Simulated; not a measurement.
Level of theory: DFT PBE, scalar-relativistic, plane waves, PAW. All cells share a 420 eV cutoff and Γ-centred k meshes spaced about 0.3 Å⁻¹ or finer (0.25 for metals, 2π included). No spin polarisation.

All energies are static (0 K, no zero-point motion).

Two relaxed structures of GaAs2:

A.

```
Ga As
1.0
     2.01333    1.16239   10.81656
    -2.01333    1.16239   10.81656
     0.00000   -2.32479   10.81656
Ga As
2 4
Direct
  0.73467 0.73467 0.73467
  0.26533 0.26533 0.26533
  0.81570 0.81570 0.81570
  0.37944 0.37944 0.37944
  0.18430 0.18430 0.18430
  0.62056 0.62056 0.62056
```

B.

```
Ga As
1.0
    -3.90580    3.90580    2.40820
     3.90580   -3.90580    2.40820
     3.90580    3.90580   -2.40820
Ga As
2 4
Direct
  0.00000 0.00000 0.00000
  0.75000 0.25000 0.50000
  0.37500 0.57307 0.69807
  0.32307 0.12500 0.69807
  0.87500 0.67693 0.30193
  0.42693 0.62500 0.30193
```

Problem. Which is lower in energy, and by how much?

Solution. B is lower, by 17 meV/atom. A has space group R-3m (No. 166), 25.3 Å³/atom and no gap on its mesh; B has space group I4_122 (No. 98), 24.5 Å³/atom and no gap. Counting As atoms around Ga (those within 1.25 times the shortest such distance or 1.15 times the sum of covalent radii, 1.27 where that leaves under three), A and B both have Ga 4. A holds As–As nets (shortest 2.59 Å); B holds As–As chains (shortest 2.50 Å). Both come from trial cells of a structure search, whose lowest cell (P-3m1, 25.5 Å³/atom) lies 17 meV/atom below the lower of the two.

For metals, differences of a few meV/atom aren't resolved. No dispersion correction is applied, so the spacing and binding between layers, chains or molecules are poorly described (R-3m), and this can change margins and order among such cells. Cells relaxed within their symmetry can be saddle points. Some types were kept out of the candidates beforehand, so the set may lack a known form.

Timing: 3 of the runs behind this (PBE cell relaxation; inputs of 6 atoms) needed 2.2 to 8.7 min of wall time each, on one thread of Intel Xeon Platinum 8488C (Sapphire Rapids). Launch command: `dft run input.yaml --threads 1 --pin off --max-ram 2560MiB --backend cpu --events-out ev --progress --plain --runs-dir out`. The hosts were shared, and the program was a development build.
